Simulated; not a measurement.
MoGe2N4 as a MoSi2N4-type monolayer at its r2SCAN geometry, run in a plane-wave code at 2 levels of theory. Values at 0 K without nuclear motion; no magnetic order is allowed, and the phase may be a hypothetical one.

The PBE+SOC input:
```yaml
crystal:
  lattice:
    - [2.9987743712, 0.0, 0.0]
    - [-1.4993871856, 2.5970147857, 0.0]
    - [0.0, 0.0, 38.9092762288]
  atoms:
    - { symbol: Mo, position: [0.0, 0.0, 0.3341105582] }
    - { symbol: "N", position: [0.3333333333, 0.6666666667, 0.3652568789] }
    - { symbol: "N", position: [0.3333333333, 0.6666666667, 0.3029642375] }
    - { symbol: Ge, position: [0.3333333333, 0.6666666667, 0.4129248948] }
    - { symbol: Ge, position: [0.3333333333, 0.6666666667, 0.2552962216] }
    - { symbol: "N", position: [0.6666666667, 0.3333333333, 0.4281869751] }
    - { symbol: "N", position: [0.6666666667, 0.3333333333, 0.2400341413] }
  periodic: [true, true, false]
kpoints:
  mp_grid: { grid: [12, 12, 1] }
  band_path:
    path:
      - [0.0, 0.0, 0.0]
      - [0.5, 0.0, 0.0]
      - [0.3333333333, 0.3333333333, 0.0]
      - [-0.0625, 0.015625, 0.0]
    npoints: 1
hamiltonian:
  xc: pbe
scf:
  occupations: { method: fermi_dirac, width: 0.02 }
  n_extra_bands: 10
magnetization:
  noncollinear: true
  spin_orbit: true
output:
  forces: true
  stress: true
  eigenvalues: true
```

Main results, then, where recorded, the levels near the gap in eV from the Fermi energy (columns number the bands from 0), one row a point of the path (Γ, M, K, (-0.062, 0.016, 0)):
```
Crystal: 7 atoms, lattice volume = 303.020 Å³
Symmetry: 12 space group operations + 12 with time reversal
Magnetic group: BNS 187.210 (UNI 1440)
```
```
Basis set: ecut = 420 eV, 5747 PW (Γ)
Bands: 72, of which v1, the nominal top of the filled ones, is band 62 counted from 1 (61 counted from 0)
k-points: 19 of 144 (time reversal used)
Free energy (F): -15084.736240 eV
Fermi energy:    -4.865983 eV
--- Forces (eV/Å), atoms counted from 1 ---
  atom   1  Mo      0.00000      0.00000      0.00000
  atom   2  N       0.00000      0.00000    -0.25547
  atom   3  N       0.00000      0.00000      0.25547
  atom   4  Ge      0.00000      0.00000    -0.01426
  atom   5  Ge      0.00000      0.00000      0.01426
  atom   6  N       0.00000      0.00000      0.43312
  atom   7  N       0.00000      0.00000    -0.43312
--- 2D stress c σ (N/m, compression-positive) ---
        6.085160       0.000000       0.000000
        0.000000       6.085160       0.000000
        0.000000       0.000000       0.000000
  P = ½ c Tr σ = 6.0852 N/m
```
```tsv
band_54	band_55	band_56	band_57	band_58	band_59	band_60	band_61	band_62	band_63	band_64	band_65	band_66	band_67
-3.229	-3.229	-3.194	-3.194	-2.465	-2.465	-0.554	-0.554	1.645	1.645	1.710	1.710	2.153	2.153
-3.390	-3.390	-2.784	-2.784	-2.518	-2.518	-1.559	-1.559	1.851	1.851	1.954	1.954	2.050	2.050
-3.400	-3.391	-3.157	-3.145	-2.923	-2.915	-1.231	-1.090	0.525	0.528	2.662	2.830	3.412	3.502
-3.351	-3.333	-3.270	-3.253	-2.367	-2.367	-0.530	-0.529	1.536	1.537	1.774	1.777	2.191	2.196
```

PBE+SOC gives an indirect gap of 1.05 eV, from k = (-0.062, 0.016, 0) to K; the least direct gap is 1.62 eV at K.

**Question.** In the first input these blocks are replaced (the band path and keys that only write files left aside):
```yaml
kpoints:
  mp_grid: { grid: [6, 6, 1] }
hamiltonian:
  xc: hse06
scf:
  occupations: { method: fixed }
  n_extra_bands: 5
```
(magnetization left out)
What comes out?

**Answer.**
```
Basis set: ecut = 420 eV, 5747 PW (Γ)
Bands: 36, of which v1, the nominal top of the filled ones, is band 31 counted from 1 (30 counted from 0)
k-points: 7 of 36 (time reversal used)
Exchange kernel: α = 0.2500, screened, ω = 0.2079 Å⁻¹, Wigner–Seitz truncation, v(0) = 1042.6597 eV·Å³, q-mesh 6×6×1
hybrid outer 1: dexx = +3.360e-2 eV, tail = 1.17e-4 eV
hybrid outer 2: dexx = +1.354e-6 eV, tail = 3.51e-8 eV, Δε = 3.34e-3 eV, ΔF = 8.98e-3 eV/Å
Free energy (F): -15086.750416 eV
Fermi energy:    -5.896151 eV
--- Forces (eV/Å), atoms counted from 1 ---
  atom   1  Mo      0.00000      0.00000      0.00000
  atom   2  N       0.00000      0.00000    -0.30944
  atom   3  N       0.00000      0.00000      0.30944
  atom   4  Ge      0.00000      0.00000      0.04049
  atom   5  Ge      0.00000      0.00000    -0.04049
  atom   6  N       0.00000      0.00000    -0.14369
  atom   7  N       0.00000      0.00000      0.14369
--- 2D stress c σ (N/m, compression-positive) ---
       -3.079785       0.000000       0.000000
        0.000000      -3.079785       0.000000
        0.000000       0.000000       0.000000
  P = ½ c Tr σ = -3.0798 N/m
```
```tsv
band_27	band_28	band_29	band_30	band_31	band_32	band_33
-3.035	-3.035	-2.303	0.000	3.144	3.295	3.576
-3.425	-2.653	-2.464	-1.200	3.264	3.279	3.288
-3.340	-3.207	-2.922	-0.620	1.441	4.219	5.121
-3.186	-3.093	-2.206	-0.022	2.994	3.314	3.555
```
The HSE06 gap is indirect, 1.44 eV (Γ to K), below the direct gap of 2.06 eV at K. With the atoms held, the mean in-plane stress is -3.1 N/m (compression positive). The stress of a hybrid is loosely converged here.

Small level splittings and stresses of the hybrids carry the error of their coarser meshes.

Totals of different functionals, or with and without spin-orbit coupling, can't be compared.

Only the levels marked +SOC include spin-orbit coupling.

The meshes of the hybrids are coarse, so their gaps aren't converged to the digits shown.

For some runs the program warns that the potential is rough where the density is thin, which bears on empty states near the vacuum.

Timing: 5 timed runs behind this (inputs of 7 atoms) took 10 s to 1.8 min of wall time each (median 55 s), on 4 threads of Arm Neoverse V2. For example: PBE band structure, 10 s; PBE relaxation, 41 s; r2SCAN relaxation, 55 s; HSE06 single point, 1.8 min. Launch command: `dft run input.yaml --threads 4 --pin off --max-ram 5529MiB --backend cpu --events-out ev --progress --plain --runs-dir out`. This isn't a like-for-like benchmark. The hosts were shared, so the times are rough. The program was a development build.
